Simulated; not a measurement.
# H started in the widest void in orthorhombic Pca2_1 HfO2, 97 atoms, charge −1 (first site at 0.503, 0.176, 0.383 in fractions of the cell)

All numbers come from an electronic-structure code (PAW, plane waves, no spin–orbit coupling) at the single k point (¼, ¼, ¼) without its symmetry partners. The atoms were relaxed with PBEsol in a fixed cell; other functionals are single points on those atoms unless said otherwise. The valence top and gap of the host come from the perfect supercell at Γ, which can miss a band edge that doesn't fold there, HSE06 (atoms relaxed with HSE06) gap 6.24 eV. The charge correction uses an assumed dielectric constant of 28.

Cell: a = 10.457 Å, b = 10.035 Å, c = 10.083 Å, α = 90.00°, β = 90.00°, γ = 90.00°.

Nearest atoms after relaxation, from the placed atom (for vacancies from the middle of the vacant sites): Hf at 1.95 Å, Hf at 2.01 Å, O at 2.10 Å, O at 2.14 Å, O at 2.27 Å, O at 2.30 Å, O at 2.35 Å, O at 2.47 Å.

Chemical potentials μ are those of reference phases of the elements at zero temperature by the same functional (the usual solids, diamond for C, grey Sn, and the molecules H2, N2, O2, F2, Cl2, Br2 and S8).

```csv
functional,E(defect) − E(host) − Σ nμ + q·E_VBM (eV),monopole (eV),alignment (eV),formation energy at E_F = VBM (eV),moment (μB),"wall time, shared host"
HSE06 (atoms relaxed with HSE06),5.44,0.07,-0.06,5.45,0 (no spin),81 s on NVIDIA GB200 (relaxation)
```

HSE06 (atoms relaxed with HSE06) one-electron levels near the gap (the ten most localised at most), from the host's valence top, not corrected for the charge's images:

```csv
level (eV),spin,filling,atoms sharing it,element of the atom with most weight
-0.26,both,2.00,42.6,spread
-0.20,both,2.00,19.6,O
-0.18,both,2.00,26.3,O
0.93,both,2.00,5.7,H
6.31,both,0.00,54.0,spread
6.34,both,0.00,56.4,spread
6.42,both,0.00,49.0,spread
6.46,both,0.00,55.0,spread
6.49,both,0.00,55.2,spread
6.53,both,0.00,57.0,spread
```

All elements are taken at their own reference at once; growth conditions shift these energies, within the limits that competing phases set.

One k point and a cell of this size can leave errors of several tenths of an eV in such numbers.

The added hydrogen is best described as a hydride. Its closest neighbours are Hf at 1.95 and 2.01 Å, while the nearest oxygen, at 2.10 Å, is far beyond the length of an O–H bond, so no hydroxyl group has formed. The filled level at 0.93 eV, with its largest weight on H, fits this picture. Hydrogen is less electronegative than oxygen, so the hydride 1s pair lies above the O 2p valence states, while the electrostatic potential of the neighbouring Hf cations and some covalent mixing with Hf 5d orbitals probably keep it low in the gap.

The formation energy of 5.45 eV applies with the Fermi level at the valence top, the least favourable position in the gap for an acceptor charge state. It falls as the Fermi level rises, so hydride incorporation is favoured by electron-rich conditions. Whether hydrogen actually prefers this state over a proton bound to oxygen, the familiar donor form in oxides, cannot be decided without the other charge states.
